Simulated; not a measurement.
input.yaml

```yaml
crystal:
  lattice:
    - [0.0, 3.2223036254, 3.2223036254]
    - [3.2223036254, 0.0, 3.2223036254]
    - [3.2223036254, 3.2223036254, 0.0]
  atoms:
    - { symbol: Hf, position: [0.125, 0.125, 0.125] }
    - { symbol: Hf, position: [0.875, 0.875, 0.875] }
hamiltonian:
  xc: revpbe
  pseudopotentials:
    kind: paw
    paw:
      Hf: "pseudopotentials/Hf.paw"
basis:
  ecutwfc: 420
  fft_grid_basis: typed
kpoints:
  mp_grid: { grid: [9, 9, 9], shift: [0, 0, 0] }
magnetization:
  spin_polarized: false
scf:
  occupations: { method: fermi_dirac, width: 0.1 }
  lower_state_search: "off"
output:
  stress: true
```

Output

```
Engine: dft, aarch64-unknown-linux-gnu
Pseudopotentials: kind: paw
Pseudopotential: Hf, paw, valence charge 26, recommended cutoff 420 eV (normal) 
Functional definition: revPBE
  parameter kappa = 1.245
  parameter beta = 0.06672455060314922
  exchange = pbe_x(kappa = kappa, mu = beta*pi^2/3)
  correlation = pbe_c(beta = beta)
Crystal: 2 atoms, lattice volume = 66.916 Å³
Basis set: ecut = 420 eV, 1291 PW (Γ)
Bands: 32, of which v1, the nominal top of the filled ones, is band 26 counted from 1 (25 counted from 0)
Symmetry: 48 space group operations
Space group: Fd-3m (ITA 227), of the structure as read, at distance tolerance 4.1e-5 Å
k-points: 35 of 729
Non-local potential: Hf, projectors of the file, l = 0: 3, l = 1: 2, l = 2: 2, l = 3: 3
PAW form: soft (Blöchl's): semilocal exchange-correlation on the pseudo side does not see the compensation charge
PAW frozen core: Hf, regenerated for the run's functional, and the local potential with it (the file was generated under x = pbe(κ = 0.804, μ = 0.2195149727645171), c = pbe(β = 0.06672455060314922))
PAW one-centre angular grid: Hf, 590 points (default); XC on 64 Gauss nodes
Initial density: superposition of atomic densities (neutral atoms: chi_scale 0, normalization atom), corrected by the library's trained network
Initial wavefunctions: pseudopotential atomic-orbital guess
Functional: x = revpbe(κ = 1.245, μ = 0.2195149727645171), c = pbe(β = 0.06672455060314922)
SCF iter   1: F=—  HF=-31455.111112 eV  |F-HF|=—  |Δ(HF+E_count)|=         —  Δρ=5.65e-3  dr2=2.97e-2  ethr=1.77e-3  ⟨swp⟩=4.2  Hψ=3628  notcnv=0
SCF iter   2: F=—  HF=-31455.103282 eV  |F-HF|=—  |Δ(HF+E_count)|=   7.83e-3  Δρ=1.77e-3  dr2=2.08e-3  ethr=5.71e-5  ⟨swp⟩=2.0  Hψ=1565  notcnv=0
SCF iter   3: F=—  HF=-31455.104188 eV  |F-HF|=—  |Δ(HF+E_count)|=   9.07e-4  Δρ=8.13e-4  dr2=3.71e-4  ethr=4.00e-6  ⟨swp⟩=2.0  Hψ=1778  notcnv=0
SCF iter   4: F=—  HF=-31455.104197 eV  |F-HF|=—  |Δ(HF+E_count)|=   8.86e-6  Δρ=4.63e-4  dr2=7.48e-5  ethr=7.14e-7  ⟨swp⟩=2.0  Hψ=2058  notcnv=0
SCF iter   5: F=—  HF=-31455.104166 eV  |F-HF|=—  |Δ(HF+E_count)|=   3.09e-5  Δρ=1.93e-4  dr2=1.22e-5  ethr=1.44e-7  ⟨swp⟩=2.0  Hψ=2035  notcnv=0
SCF iter   6: F=—  HF=-31455.104168 eV  |F-HF|=—  |Δ(HF+E_count)|=   1.32e-6  Δρ=4.62e-5  dr2=6.28e-7  ethr=2.34e-8  ⟨swp⟩=2.0  Hψ=2045  notcnv=0
SCF iter   7: F=-31455.104168 eV  HF=-31455.104168 eV  |F-HF|=4.49e-9  |Δ(HF+E_count)|=   5.43e-7  Δρ=5.07e-6  dr2=7.02e-9  ethr=1.92e-10  ⟨swp⟩=4.8  Hψ=4418  notcnv=0
SCF 1 converged in 7 iterations: F = -31455.104168 eV  dr2 = 7.02e-9
SCF converged after 7 iterations
Free energy (F): -31455.104168 eV
Harris-Foulkes:  -31455.104168 eV  (|F-HF|=4.49e-9)
Internal energy: -31454.939608 eV  (E = F + TS)
E sigma→0 (E₀):  -31455.021888 eV
Entropy (-TS):   -0.164560 eV (-82.280 meV/atom)
Fermi energy:    11.864000 eV
--- Per-component energies (eV) ---
  E_band       = -343.623389
  E_kinetic    = 853.392842
  E_local      = -13397.737134  (includes V_loc(G=0)·N_el)
  E_nonlocal   = -2490.240843
  E_hartree    = 6190.591602
  E_xc         = -599.704249
  E_vxc        = -530.324979  (∫ρ·V_xc dr)
  E_paw        = -13874.569190  (= ΣΔE_a)
  E_vpaw       = 2840.110691  (= ΣTr[D̂ρ^β])
  E_aug_tail   = -0.000002  (compensation charges beyond the density's cutoff)
  E_ewald      = -8136.408296
  E_core_change = -0.264337  (= ΣΔE_core)
  E_smearing   = -0.164560  (= −TS)
  E_closure    = -0.000000  (closes the sum)
  Σ components = -31455.104168   (vs F -31455.104168, Δ=0.00e0)
--- Stress (GPa, compression-positive) ---
        2.564207      -0.000000       0.000000
       -0.000000       2.564207       0.000000
       -0.000000       0.000000       2.564207
  P = ⅓ Tr σ = 2.5642 GPa (25.642 kbar)
```

Cost: the revPBE equation of state behind this (2 atoms in its input) took 1.6 s of wall time on 2 threads of Arm Neoverse V2. The host was shared with other jobs. The program was a development build.
